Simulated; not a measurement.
# Calculated with an electronic-structure code: YGe2Pd2, relaxation

Launch command:

```bash
dft run input.yaml --threads 1 --pin off --max-ram 2560MiB --backend cpu --events-out ev --progress --plain --runs-dir out
```

input.yaml:

```yaml
crystal:
  lattice:
    - [0.0, 4.223405, 0.0]
    - [4.223405, 0.0, 0.0]
    - [2.111703, 2.111703, -4.867305]
  atoms:
    - { symbol: "Y", position: [0.0, 0.0, 0.0] }
    - { symbol: Pd, position: [0.75, 0.25, 0.5] }
    - { symbol: Pd, position: [0.25, 0.75, 0.5] }
    - { symbol: Ge, position: [0.376, 0.376, 0.248] }
    - { symbol: Ge, position: [0.624, 0.624, 0.752] }
  symmetry: { tolerance: 0.0003 }
kpoints:
  mp_grid: { grid: [4, 4, 4], shift: [0, 0, 0] }
magnetization:
  spin_polarized: false
scf:
  occupations: { method: methfessel_paxton, width: 0.15 }
hamiltonian:
  pseudopotentials: { kind: paw }
  xc: pbe
basis:
  ecutwfc: 420
output:
  forces: true
  stress: true
  eigenvalues: true
  write_density: true
  write_potential: true
  elf: true
  volumetric_format: npy
relax:
  max_steps: 40
  cell: {}
```

Origin of the cell: a known structure type with other elements, at an estimated volume, so it need not be a known compound.

Output (shortened):

```
SCF iter   1: F=—  HF=-26387.956786 eV  Δρ=3.20e-3  dr2=2.00e-2
SCF iter   2: F=—  HF=-26387.954364 eV  S|Δr|=    0.00e0  Δρ=1.66e-3  dr2=5.30e-3
SCF iter   3: F=—  HF=-26387.953400 eV  S|Δr|=    0.00e0  Δρ=2.69e-4  dr2=5.91e-5
SCF iter   4: F=—  HF=-26387.953416 eV  S|Δr|=    0.00e0  Δρ=1.00e-4  dr2=7.37e-6
SCF iter   5: F=—  HF=-26387.953413 eV  S|Δr|=    0.00e0  Δρ=2.84e-5  dr2=4.88e-7
SCF iter   6: F=-26387.953413 eV  HF=-26387.953413 eV  S|Δr|=    0.00e0  Δρ=1.19e-5  dr2=7.77e-8
relax step   1: F+E_penalty+E_count = -26387.953413 eV  Δ(F+E_penalty+E_count) = +0.000e0 eV  max|allowed force component| = 9.279e-1 eV/Å  Δτ_max = 0.0000 Å  P = +10.405 GPa  Ω = 86.819 Å³ […]
relax step   2: F+E_penalty+E_count = -26388.201880 eV  Δ(F+E_penalty+E_count) = -2.485e-1 eV  max|allowed force component| = 3.435e-1 eV/Å  Δτ_max = 0.0319 Å  P = -1.347 GPa  Ω = 94.275 Å³ […]
relax step   3: F+E_penalty+E_count = -26388.258174 eV  Δ(F+E_penalty+E_count) = -5.629e-2 eV  max|allowed force component| = 8.343e-2 eV/Å  Δτ_max = 0.0381 Å  P = -1.012 GPa  Ω = 93.357 Å³ […]
[… 3 lines left out …]
relax step   7: F+E_penalty+E_count = -26388.269910 eV  Δ(F+E_penalty+E_count) = -3.173e-3 eV  max|allowed force component| = 8.485e-3 eV/Å  Δτ_max = 0.0000 Å  P = +0.075 GPa  Ω = 92.309 Å³  stress off target by 1.40e-1 GPa […]
relax step   8: F+E_penalty+E_count = -26388.269933 eV  Δ(F+E_penalty+E_count) = -2.356e-5 eV  max|allowed force component| = 3.116e-4 eV/Å  Δτ_max = 0.0006 Å  P = +0.003 GPa  Ω = 92.355 Å³ […]
relax step   9: F+E_penalty+E_count = -26388.269956 eV  Δ(F+E_penalty+E_count) = -2.300e-5 eV  max|allowed force component| = 3.099e-4 eV/Å  Δτ_max = 0.0000 Å  P = +0.002 GPa  Ω = 92.355 Å³  stress off target by 4.54e-3 GPa […]
SCF 9 converged in 5 iterations: F = -26388.269956 eV  dr2 = 1.49e-11
basis re-selected at this cell: Δ(F+E_penalty+E_count) = -2.300e-5 eV, ΔP = -0.001 GPa vs the last step (what re-selecting the basis moved, of the pressure what is left beyond the Pulay corre […]
SCF converged after 5 iterations
Stability not checked: this state was not tested for a lower state beside it, because cold or Methfessel-Paxton smearing, or corrected tetrahedra, fill the levels in a way that the test cannot read (fill_not_monotonic; […]
Free energy (F): -26388.269956 eV
Harris-Foulkes:  -26388.269956 eV  (|F-HF|=7.28e-12)
Internal energy: -26388.262773 eV  (E = F + TS)
E sigma→0 (E₀):  -26388.268160 eV
[… 20 lines left out …]
  atom   3  Pd     0.000000    -0.000000     0.000000
  atom   4  Ge     0.000000     0.000000    -0.000310
  atom   5  Ge    -0.000000    -0.000000     0.000310
  max |Σ_I F_I| component: 1.73e-18 eV/Å
--- Stress (GPa, compression-positive) ---
        0.001177       0.000000      -0.000000
        0.000000       0.001177      -0.000000
       -0.000000      -0.000000       0.004540
  P = ⅓ Tr σ = 0.0023 GPa (0.023 kbar)
--- Relaxed structure (7 steps of the walk, 7 accepted, 2 SCFs on fresh bases) ---
  F+E_penalty+E_count = -26388.269956 eV   max|allowed force component| = 3.099e-4 eV/Å   (the final SCF, on the basis selected at the relaxed cell)
```

Caveats: no moments, though an odd count or open d shells may carry them; settings drawn outside the advised range, so the result may not be the system's; the k mesh is coarse if the cell is a metal; the relaxation held the start's symmetry, so the end may be a saddle point.

The run took 14 s of wall time on 1 CPU thread(s) of a shared host, from the program's own first density.
